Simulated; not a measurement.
This is a single-point calculation with a plane-wave code on an ordered 4-atom cell of Cd2SeS on the zincblende lattice (R3m); the level of theory is r2SCAN. The cell was relaxed with r2SCAN and then strained (epitaxial +1.12 % in the xy plane, free normal strain -0.97 %), with the atoms relaxed again with r2SCAN; k points keep the names of the unstrained zone.

```yaml
crystal:
  lattice:
    - [2.1463606793, 1.239201916, 6.8750946073]
    - [-2.1463606793, 1.239201916, 6.8750946073]
    - [0.0, -2.478403832, 6.8750946073]
  atoms:
    - { symbol: S, position: [-0.001382619, -0.001382619, -0.001382619] }
    - { symbol: Se, position: [0.5000862818, 0.5000862818, 0.5000862818] }
    - { symbol: Cd, position: [0.6290640492, 0.6290640492, 0.6290640492] }
    - { symbol: Cd, position: [0.1222322882, 0.1222322882, 0.1222322882] }
kpoints:
  mp_grid: { grid: [8, 8, 8] }
  band_path:
    path:
      - [0.0, 0.0, 0.0]
      - [-0.5, -0.5, -0.5]
      - [-0.5, -0.1874398193, -0.8125601807]
      - [-0.1874398193, 0.1874398193, -0.5]
      - [0.0, 0.0, -0.5]
      - [0.0, 0.3437199096, -0.3437199096]
      - [-0.3437199096, 0.0, -0.6562800904]
      - [-0.5, 0.0, -0.5]
    npoints: 1
hamiltonian:
  xc: r2scan
scf:
  occupations: { method: fixed }
  n_extra_bands: 5
output:
  forces: true
  stress: true
  eigenvalues: true
```

Some lines of the output have been replaced by numbered gaps.
```
scf.n_extra_bands = 5 over 31 filled bands (N_el = 62.0): the run solves 36 bands
Pseudopotential: S, paw, valence charge 6, recommended cutoff 500 eV (meta_gga)
Pseudopotential: Se, paw, valence charge 16, recommended cutoff 500 eV (meta_gga)
Pseudopotential: Cd, paw, valence charge 20, recommended cutoff 500 eV (meta_gga)
Functional definition: r2SCAN
Crystal: 4 atoms, lattice volume = 109.717 Å³
Basis set: ecut = 500 eV, 2779 PW (Γ), FFT grids on a1−a3, a2−a3, a3
Symmetry: 6 space group operations
Space group: R3m (ITA 160)
k-points: 65 of 512 (time reversal used)
SCF converged after 7 iterations
Free energy (F): -22923.407402 eV
[1]
--- Per-component energies (eV) ---
  E_band       = -1488.016816
  E_kinetic    = 1235.126417
  E_local      = -10714.810705
  E_nonlocal   = -497.520628
  E_hartree    = 5028.810458
  E_xc         = -526.063175
  E_vxc        = -691.130115
  E_paw        = -10747.377650
  E_vpaw       = -921.550775
  E_vtau       = 44.240553
  E_ewald      = -6698.567841
  E_core_change = -3.004078
--- Forces (eV/Å), atoms counted from 1 ---
  atom   1  S       0.00000      0.00000      0.00090
  atom   2  Se      0.00000      0.00000    -0.00235
  atom   3  Cd      0.00000      0.00000      0.00383
  atom   4  Cd      0.00000      0.00000    -0.00237
--- Stress (GPa, compression-positive) ---
[2]
--- Band table (eV; the first three rows and the last of 65) ---
[3]
```

The rows of the band table are 0: (0, 0, 0) = Γ, 1: (0, 0, 1/8), 2: (0, 0, 1/4), 64: (-1/2, -1/2, -1/2) = T.

Task: What stood in the gaps? They hold the Fermi energy and the band table, the stress.

Result:
```
[1]
Fermi energy:    6.498478 eV
[2]
       -1.057732       0.000000       0.000000
        0.000000      -1.057732       0.000000
        0.000000       0.000000      -0.041566
  P = ⅓ Tr σ = -0.7190 GPa (-7.190 kbar)
[3]
  k-point 0: bands = […, 2.2544, 5.5716, 5.5716, 6.4440, 6.4985, 6.4985, 7.6463, 9.4552, 13.1086, 13.1086, …]
  k-point 1: bands = […, 2.3675, 5.0202, 5.4529, 5.6190, 6.3013, 6.3127, 8.4939, 10.0682, 12.7174, 12.8780, …]
  k-point 2: bands = […, 2.6151, 4.1053, 4.4392, 5.1885, 5.8841, 5.8998, 9.6072, 10.8598, 12.1933, 12.4756, …]
  k-point 64: bands = […, 3.9163, 4.1002, 5.7253, 5.7253, 6.2985, 6.2985, 9.1264, 9.4252, 12.7344, 13.2677, …]
```
The trailing digits, and the zero of the energies, depend on the potentials and thresholds.

These are computed values for a spin-unpolarised cell that may be hypothetical; none is a measurement.

Spin-orbit coupling is left out.

Cost: the r2SCAN single point behind this (4 atoms in its input) needed 20 s of wall time on 4 threads (processor not recorded). The program was a development build.
